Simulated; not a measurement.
This AlIn₃N₄ structure is the end of a relaxation. The cell was found from a structure generator's guess, not taken from experiment.

Computed with DFT PBE, scalar-relativistic, plane waves, PAW. Cutoff 420 eV, Γ-centred mesh, Gaussian smearing, no spin polarisation.

```
Al In N
1.0
     4.87833    0.00000    0.00000
     0.00000    4.87833    0.00000
     0.00000    0.00000    4.87833
Al In N
1 3 4
Direct
  0.00000 0.00000 0.00000
  0.00000 0.50000 0.50000
  0.50000 0.00000 0.50000
  0.50000 0.50000 0.00000
  0.22888 0.22888 0.77112
  0.22888 0.77112 0.22888
  0.77112 0.22888 0.22888
  0.77112 0.77112 0.77112
```

Formation energies are uncorrected and refer to the elements' standard structures at the same level (N₂ as a molecule).

Question: Find its symmetry and describe it.

Answer: P-43m (No. 215), with Al and In ordered on zinc blende sites. Conventional cell: a = 4.878 Å. Al has 4 N at 1.93 Å; In is surrounded by 4 N at 2.18 Å; around N lie 1 Al at 1.93 Å and 3 In at 2.18 Å.

Question: What is its formation energy per atom?

Answer: −0.202 eV/atom. Whether it is stable depends on the other phases of the system, which aren't compared here.

Question: Is it a metal?

Answer: No, the gap on the 8×8×8 mesh is 0.42 eV.

The last run used an 8×8×8 mesh for its 8-atom cell and Gaussian smearing of 0.02 eV. Kohn–Sham gaps at this level usually fall short of measured ones. A structure relaxed within its symmetry needn't be a true minimum.

Wall-clock times with 8 atoms in the input, where recorded: PBE single point (2 runs), 1.8 to 6.2 s each; PBE cell relaxation (2 runs), 13 to 14 s each. They ran on one thread of AMD EPYC 9R45 (Zen 5). Launch command: `dft run input.yaml --threads 1 --pin off --max-ram 2560MiB --backend cpu --events-out ev --progress --plain --runs-dir out`. This isn't a like-for-like benchmark. The hosts were shared with other jobs. The program was a development build.
